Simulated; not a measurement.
# NaBi: the cost of one run

Program: an electronic-structure code, driven from Python. Level of theory: DFT LDA, plane waves, PAW. These are calculated values, not measurements.

### Step 1. The system

It takes space group P4/mmm (No. 123, tetragonal). The conventional cell has a = 3.405 Å, b = 3.405 Å, c = 4.867 Å, α = 90.00°, β = 90.00°, γ = 90.00°. Na (site symmetry 4/mmm) is surrounded by 4 Na at 3.41 Å and 8 Bi at 3.42 Å. Bi (site symmetry 4/mmm) is surrounded by 4 Bi at 3.41 Å and 8 Na at 3.42 Å.

The script holds or builds the structure itself.

### Step 2. Script

Contents of phonons_nabi.py:

```python
# -*- coding: utf-8 -*-
"""Lattice dynamics of NaBi in a supercell."""

from pathlib import Path

import dft as az
import numpy as np


def main():
    vectors = np.array([
        [3.405204, 0.0, 0.0],
        [0.0, 3.405204, 0.0],
        [0.0, 0.0, 4.867139],
    ])
    xtal = (
        az.Lattice.of(vectors)
        .atom("Na", (0.5, 0.5, 0.5))
        .atom("Bi", (0.0, 0.0, 0.0))
    )

    # the k mesh has to be a multiple of the supercell
    job = (
        xtal.calculation()
        .functional("lda")
        .accuracy("low")
        .occupations(az.OccupationsMethod.METHFESSEL_PAXTON, width=20 * az.meV)
        .mixing("broyden")
        .initial_density(normalization="cell")
        .scf(max_iterations=100, lower_state_search="off")
        .kpoints(10, 10, 8)
        .phonons("fd", supercell=2, amplitude=0.03, temperatures=(0, 1000, 100))
    )
    res = job.run(runs_dir="runs")
    folder = Path(res.output_folder) / "results"
    ph = res.phonons

    print("modes at Gamma (1/cm):", np.round(ph.gamma_omega_inv_cm, 1) + 0.0)
    print(f"{ph.n_members} displaced supercells, sum-rule residual {ph.asr_residual_pre_ev_ang2:.1e} eV/A^2")
    sums = ph.harmonic_sums
    print(f"zero-point energy {1000 * sums.zero_point_energy_ev:.2f} meV per cell")
    t, f_vib = np.asarray(sums.temperatures_k), np.asarray(sums.vibrational_free_energy_ev)
    for temperature, value in zip(t, f_vib):
        print(f"T = {temperature:6.0f} K   F_vib = {1000 * value:9.2f} meV per cell")


if __name__ == "__main__":
    main()
```

### Step 3. Running it

The run is started by

```console
> python phonons_nabi.py
```

**Question.** How long does this script take on 1 thread of Arm Neoverse V2, shared host, and how much memory does it need?

About 5.6 min, with a peak of 1.7 GiB.
